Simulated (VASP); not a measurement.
# Si16N15O8 (a cell with a defect) in VASP: a series of runs, part 2 of 2

VASP 6.6.1. Earlier steps stand in the parts before.

## Step 4: Single point, PBEsol

The input, INCAR:

```
PREC = Accurate
ENCUT = 520
EDIFF = 1E-6
ISMEAR = -1
SIGMA = 0.01
LREAL = Auto
LASPH = T
NELM = 100
ALGO = Fast
ISIF = 2
LWAVE = F
LCHARG = F
GGA = PS
NELECT = 186.0
NBANDS = 118
```

The input, KPOINTS:

```
Automatic mesh
0
Gamma
  1 1 1
  0.25 0.25 0.25
```

The input, POSCAR:

```
Si16N15O8
1.0
    0.0000000000     -5.5169114700     -4.8648262500
    8.9209314200      0.0000000000     -4.8648262500
    8.9209314200     -5.5169114700      0.0000000000
Si N O
16 15 8
Direct
    0.1980433661      0.5306935282      0.1464504408
    0.2030373047      0.5320748377      0.6434848648
    0.7028634858      0.0227825800      0.1519983372
    0.7011785883      0.0249298230      0.6491922051
    0.2809794319      0.9556968094      0.3692480706
    0.2789096618      0.9497305866      0.8711437068
    0.7738842733      0.4475243734      0.3756250668
    0.7822992472      0.4497766427      0.8757504982
    0.1063711334      0.1249277287      0.0481389738
    0.0983567620      0.1299958374      0.5488516745
    0.6000617135      0.6267633360      0.0514824228
    0.5951020676      0.6207377045      0.5601942520
    0.3803807789      0.3474323405      0.4711954521
    0.3813840289      0.3538678131      0.9704075531
    0.8784947055      0.8507206010      0.4715282695
    0.8757053966      0.8510196604      0.9717511169
    0.0185267282      0.3669597404      0.3547938315
    0.0291963213      0.3662097729      0.8545805288
    0.5207147758      0.8594520346      0.3643788357
    0.5206850426      0.8606513890      0.8549530640
    0.1117220283      0.7719259478      0.0090175315
    0.1198815249      0.7728931175      0.5071033699
    0.6161297475      0.2700473695      0.0072994048
    0.6152204924      0.2666833377      0.5065137163
    0.3908922197      0.4904237063      0.2291167283
    0.8976803474      0.9893235213      0.2283622466
    0.8931876633      0.9892372240      0.7294463212
    0.2481640502      0.1467369133      0.1292950466
    0.2370137345      0.1454441183      0.6368623284
    0.7358713048      0.6445970345      0.1400186514
    0.7425025881      0.6396135987      0.6399218230
    0.2840275766      0.5026941859     -0.0052400613
    0.3050814494      0.4884829055      0.5113385228
    0.7818770803      0.9932505071      0.0071339086
    0.7881909674      0.9921300203      0.5050788017
    0.2434109014      0.0430446557      0.4583891072
    0.2492613353      0.0342733304      0.9633102264
    0.7231168553      0.5119265204      0.4918106571
    0.7468118508      0.5298275440      0.9714941868
```

Command:

```console
cat potpaw_PBE.64/Si/POTCAR potpaw_PBE.64/N/POTCAR potpaw_PBE.64/O/POTCAR > POTCAR
mpirun -np 1 vasp_std > vasp.out
```

Wall time 9.2 min (1 thread of Intel Xeon Platinum 8375C at 2.90GHz (Ice Lake), shared host); peak memory 0.81 GiB.

Results (log left out):

```yaml
Free_energy: -332.5443 eV
Largest_force: 0.290 eV/Å
Band_gap_on_the_k_mesh: 2.93 eV, direct
```

Forces on the atoms (eV/Å):
```
Si   0.042 -0.009  0.008
Si   0.130 -0.018  0.043
Si   0.088  0.046  0.016
Si   0.049  0.001 -0.003
Si  -0.027 -0.036 -0.098
Si  -0.033 -0.006  0.001
Si  -0.029 -0.032 -0.002
Si  -0.078  0.038  0.067
Si   0.044  0.019 -0.028
Si   0.059 -0.001 -0.001
Si   0.045 -0.011 -0.010
Si   0.083  0.014  0.011
Si  -0.027 -0.030  0.003
Si  -0.018  0.067 -0.014
Si  -0.055  0.048  0.031
Si  -0.043 -0.014 -0.014
N    0.002 -0.003  0.038
N    0.010 -0.036 -0.085
N   -0.025  0.027 -0.036
N    0.003  0.003  0.014
N    0.012  0.018 -0.002
N   -0.063 -0.090  0.269
N   -0.022 -0.079 -0.217
N    0.012  0.007  0.024
N   -0.018  0.040 -0.014
N    0.001 -0.007 -0.014
N   -0.009  0.012 -0.032
N   -0.027 -0.014  0.072
N    0.001 -0.001  0.020
N    0.010  0.017  0.018
N    0.000 -0.005  0.080
O    0.014  0.015 -0.043
O   -0.065 -0.002 -0.031
O   -0.032  0.010 -0.006
O    0.035  0.005 -0.024
O   -0.009  0.007 -0.001
O   -0.030  0.003 -0.008
O   -0.040 -0.003 -0.015
O    0.010 -0.001 -0.018
```

Levels at points of the mesh, in eV from the valence-band top:
| k point | band 89 | band 90 | band 91 | band 92 | band 93 | band 94 | band 95 | band 96 | band 97 | band 98 |
| --- | --- | --- | --- | --- | --- | --- | --- | --- | --- | --- |
| (0.25, 0.25, 0.25) | -0.66 | -0.57 | -0.49 | -0.44 | 0.00 | 2.95 | 3.21 | 5.02 | 5.57 | 6.21 |

Caveat: the cell carries a net charge on a neutralising background, which shifts energy and pressure; the cell is charged against a uniform background, so pressure and absolute levels hang on convention; the PAW data sets were made with another functional, which shifts forces and pressure a little.

## Step 5: Single point, PBEsol

The input, INCAR:

```
SYSTEM = Si16N15O8
  PREC = Accurate
  ENCUT = 520
  EDIFF = 1E-7
  ISMEAR = -1
  SIGMA = 0.01
  LREAL = Auto
  LASPH = .TRUE.
  NELM = 100
  ALGO = Normal
  ISIF = 2
  LWAVE = .FALSE.
  LCHARG = .FALSE.
  GGA = PS
  NELECT = 186.0
  NBANDS = 118
```

KPOINTS is that of step 4.

The input, POSCAR:

```
Si16N15O8
1.0
    0.0000000000     -5.5169114700     -4.8648262500
    8.9209314200      0.0000000000     -4.8648262500
    8.9209314200     -5.5169114700      0.0000000000
Si N O
16 15 8
Direct
    0.2007039400      0.5282075300      0.1483748400
    0.2007039400      0.5282075300      0.6483748400
    0.7007039400      0.0282075300      0.1483748400
    0.7007039400      0.0282075300      0.6483748400
    0.2782075300      0.9507039400      0.3727136900
    0.2782075300      0.9507039400      0.8727136900
    0.7782075300      0.4507039400      0.3727136900
    0.7782075300      0.4507039400      0.8727136900
    0.1016251600      0.1272863100      0.0492960600
    0.1016251600      0.1272863100      0.5492960600
    0.6016251600      0.6272863100      0.0492960600
    0.6016251600      0.6272863100      0.5492960600
    0.3772863100      0.3516251600      0.4717924700
    0.3772863100      0.3516251600      0.9717924700
    0.8772863100      0.8516251600      0.4717924700
    0.8772863100      0.8516251600      0.9717924700
    0.0207792500      0.3629477800      0.3551573600
    0.0207792500      0.3629477800      0.8551573600
    0.5207792500      0.8629477800      0.3551573600
    0.5207792500      0.8629477800      0.8551573600
    0.1129477800      0.7707792500      0.0111156100
    0.1129477800      0.7707792500      0.5111156100
    0.6129477800      0.2707792500      0.0111156100
    0.6129477800      0.2707792500      0.5111156100
    0.3948426400      0.4888843900      0.2292207500
    0.8948426400      0.9888843900      0.2292207500
    0.8948426400      0.9888843900      0.7292207500
    0.2388843900      0.1448426400      0.1370522200
    0.2388843900      0.1448426400      0.6370522200
    0.7388843900      0.6448426400      0.1370522200
    0.7388843900      0.6448426400      0.6370522200
    0.2848260300      0.4971759600      0.0028240400
    0.2848260300      0.4971759600      0.5028240400
    0.7848260300      0.9971759600      0.0028240400
    0.7848260300      0.9971759600      0.5028240400
    0.2471759600      0.0348260300      0.4651739700
    0.2471759600      0.0348260300      0.9651739700
    0.7471759600      0.5348260300      0.4651739700
    0.7471759600      0.5348260300      0.9651739700
```

Command:

```console
cat potpaw_PBE.64/Si/POTCAR potpaw_PBE.64/N/POTCAR potpaw_PBE.64/O/POTCAR > POTCAR
mpirun -np 1 vasp_std > vasp.out
```

Run time: 9.2 min. Hardware: 1 thread of Intel Xeon Platinum 8375C at 2.90GHz (Ice Lake), shared host; peak memory 0.77 GiB.

The run converged. Its results:

| Item | Value |
| --- | --- |
| Free energy | -332.2347 eV |
| Largest force | 1.583 eV/Å |
| Band gap on the k mesh | 2.34 eV, direct |

Forces in eV/Å, atoms in the order of the input:
```
Si   0.919  0.024  0.034
Si  -0.425  0.775  0.001
Si  -0.889 -0.429 -0.127
Si   0.257 -0.111  0.069
Si   0.645 -0.187 -0.238
Si  -0.391 -0.027 -0.005
Si  -0.995  0.202  0.090
Si   0.972 -0.018 -0.290
Si  -0.600 -0.239  0.422
Si   0.357 -0.052  0.114
Si   0.348  0.043 -0.148
Si  -0.264  0.057 -0.486
Si  -1.082 -0.239  0.180
Si   0.879 -0.328  0.136
Si   0.710  0.724 -0.172
Si  -0.364  0.059 -0.035
N    0.024  0.040 -0.094
N   -0.053 -0.377 -0.772
N    0.295 -0.131  0.776
N   -0.009 -0.013  0.049
N   -0.044 -0.044  0.064
N   -0.292 -0.986 -0.110
N   -0.262  0.751  0.084
N    0.224  0.103 -0.045
N    0.021  0.074  0.128
N    0.152  0.010  0.024
N   -0.003  0.024 -0.020
N   -0.293  0.497 -0.517
N    0.090  0.029 -0.093
N    0.100 -0.118  0.078
N   -0.281  0.070  0.777
O   -1.525  0.355 -0.231
O    1.203 -0.508 -0.222
O    0.566  0.045  0.028
O   -0.499 -0.069  0.012
O   -0.577  0.049  0.022
O    0.548  0.038 -0.116
O    1.121 -0.108  0.577
O   -0.584  0.015  0.055
```

Levels at points of the mesh, in eV from the valence-band top:
```tsv
k point	band 90	band 91	band 92	band 93	band 94	band 95	band 96	band 97
(0.25, 0.25, 0.25)	-0.69	-0.52	-0.44	0.00	2.35	2.48	4.46	5.52
```

Caveat: the cell carries a net charge on a neutralising background, which shifts energy and pressure; the cell is charged against a uniform background, so pressure and absolute levels hang on convention; the PAW data sets were made with another functional, which shifts forces and pressure a little. As with any semilocal functional, this PBEsol gap is likely too small.
